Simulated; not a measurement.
An input:

```yaml
crystal:
  lattice:
    - [3.3646085174, -1.9795190226, 0.0081688394]
    - [3.3646085174, 1.9795190226, 0.0081688394]
    - [-1.8565815771, 0.0, 8.820197671]
  atoms:
    - { symbol: F, position: [0.0212846922, 0.5354135976, 0.0814094095] }
    - { symbol: F, position: [0.4645864024, 0.9787153078, 0.4185905905] }
    - { symbol: F, position: [0.9787153078, 0.4645864024, 0.9185905905] }
    - { symbol: F, position: [0.5354135976, 0.0212846922, 0.5814094095] }
hamiltonian:
  xc: revpbe
  pseudopotentials:
    kind: paw
    paw:
      F: "pseudopotentials/F.paw"
basis:
  ecutwfc: 420
  fft_grid_basis: typed
kpoints:
  mp_grid: { grid: [8, 8, 3], shift: [0, 0, 0] }
magnetization:
  spin_polarized: false
scf:
  occupations: { method: fermi_dirac, width: 0.05 }
  lower_state_search: "off"
output:
  stress: true
```

Terminal output

```
Engine: dft, x86_64-unknown-linux-gnu
Pseudopotentials: kind: paw
Pseudopotential: F, paw, valence charge 7, recommended cutoff 420 eV (normal) 
Functional definition: revPBE
  parameter kappa = 1.245
  parameter beta = 0.06672455060314922
  exchange = pbe_x(kappa = kappa, mu = beta*pi^2/3)
  correlation = pbe_c(beta = beta)
Crystal: 4 atoms, lattice volume = 117.550 Å³
Basis set: ecut = 420 eV, 2347 PW (Γ)
Bands: 18, of which v1, the nominal top of the filled ones, is band 14 counted from 1 (13 counted from 0)
Symmetry: 4 space group operations
Space group: C2/c (ITA 15), of the structure as read, at distance tolerance 4.9e-5 Å
k-points: 57 of 192
Non-local potential: F, projectors of the file, l = 0: 2, l = 1: 2, l = 2: 1
PAW form: soft (Blöchl's): semilocal exchange-correlation on the pseudo side does not see the compensation charge
PAW frozen core: F, regenerated for the run's functional, and the local potential with it (the file was generated under x = pbe(κ = 0.804, μ = 0.2195149727645171), c = pbe(β = 0.06672455060314922))
PAW one-centre angular grid: F, 110 points (default); XC on 64 Gauss nodes
Initial density: superposition of atomic densities (neutral atoms: chi_scale 0, normalization atom), corrected by the library's trained network
Initial wavefunctions: pseudopotential atomic-orbital guess
Functional: x = revpbe(κ = 1.245, μ = 0.2195149727645171), c = pbe(β = 0.06672455060314922)
SCF iter   1: F=—  HF=-3228.951054 eV  |F-HF|=—  |Δ(HF+E_count)|=         —  Δρ=1.95e-3  dr2=1.37e-3  ethr=1.77e-3  ⟨swp⟩=4.4  Hψ=4673  notcnv=0
SCF iter   2: F=—  HF=-3228.950840 eV  |F-HF|=—  |Δ(HF+E_count)|=   2.13e-4  Δρ=9.26e-4  dr2=2.42e-4  ethr=4.90e-6  ⟨swp⟩=2.0  Hψ=2225  notcnv=0
SCF iter   3: F=—  HF=-3228.951256 eV  |F-HF|=—  |Δ(HF+E_count)|=   4.16e-4  Δρ=2.75e-4  dr2=2.37e-5  ethr=8.64e-7  ⟨swp⟩=2.0  Hψ=1821  notcnv=0
SCF iter   4: F=—  HF=-3228.951327 eV  |F-HF|=—  |Δ(HF+E_count)|=   7.07e-5  Δρ=1.93e-5  dr2=1.28e-7  ethr=8.45e-8  ⟨swp⟩=2.1  Hψ=1807  notcnv=0
iter 5 did not close the SCF: its close was put off for the readings that it lacked (scf_convergence_deferred on its scf_iter line)
SCF iter   5: F=-3228.951327 eV  HF=-3228.951327 eV  |F-HF|=1.25e-8  |Δ(HF+E_count)|=   4.54e-8  Δρ=4.11e-6  dr2=5.02e-9  ethr=4.57e-10  ⟨swp⟩=2.0  Hψ=1803  notcnv=0
SCF iter   6: F=-3228.951327 eV  HF=-3228.951327 eV  |F-HF|=1.61e-10  |Δ(HF+E_count)|=   1.38e-8  Δρ=4.13e-7  dr2=7.67e-11  ethr=1.79e-11  ⟨swp⟩=1.9  Hψ=3479  notcnv=0
SCF 1 converged in 6 iterations: F = -3228.951327 eV  dr2 = 7.67e-11
SCF converged after 6 iterations
Free energy (F): -3228.951327 eV
Harris-Foulkes:  -3228.951327 eV  (|F-HF|=1.61e-10)
Internal energy: -3228.951327 eV  (E = F + TS)
E sigma→0 (E₀):  -3228.951327 eV
Fermi energy:    -4.768863 eV
--- Per-component energies (eV) ---
  E_band       = -398.349977
  E_kinetic    = 807.147864
  E_local      = -3547.546371  (includes V_loc(G=0)·N_el)
  E_nonlocal   = 290.475737
  E_hartree    = 1353.691149
  E_xc         = -314.307409
  E_vxc        = -400.863969  (∫ρ·V_xc dr)
  E_paw        = -800.492284  (= ΣΔE_a)
  E_vpaw       = -254.953289  (= ΣTr[D̂ρ^β])
  E_aug_tail   = 0.008029  (compensation charges beyond the density's cutoff)
  E_ewald      = -1017.861403
  E_core_change = -0.066639  (= ΣΔE_core)
  E_smearing   = -0.000000  (= −TS)
  E_closure    = -0.000000  (closes the sum)
  Σ components = -3228.951327   (vs F -3228.951327, Δ=0.00e0)
--- Stress (GPa, compression-positive) ---
        0.040563       0.000000      -0.129952
        0.000000       0.034709       0.000000
       -0.129953       0.000000      -2.384037
  P = ⅓ Tr σ = -0.7696 GPa (-7.696 kbar)
```

Command:

```sh
dft run input.yaml --threads 2 --pin off --max-ram 5120MiB --backend cpu --events-out ev --progress --plain --runs-dir out
```

On 2 threads of Intel(R) Xeon(R) Platinum 8175M CPU @ 2.50GHz (Skylake/Cascade Lake) (shared host) this took about 3.6 s of wall time and 6.5 s of CPU time.
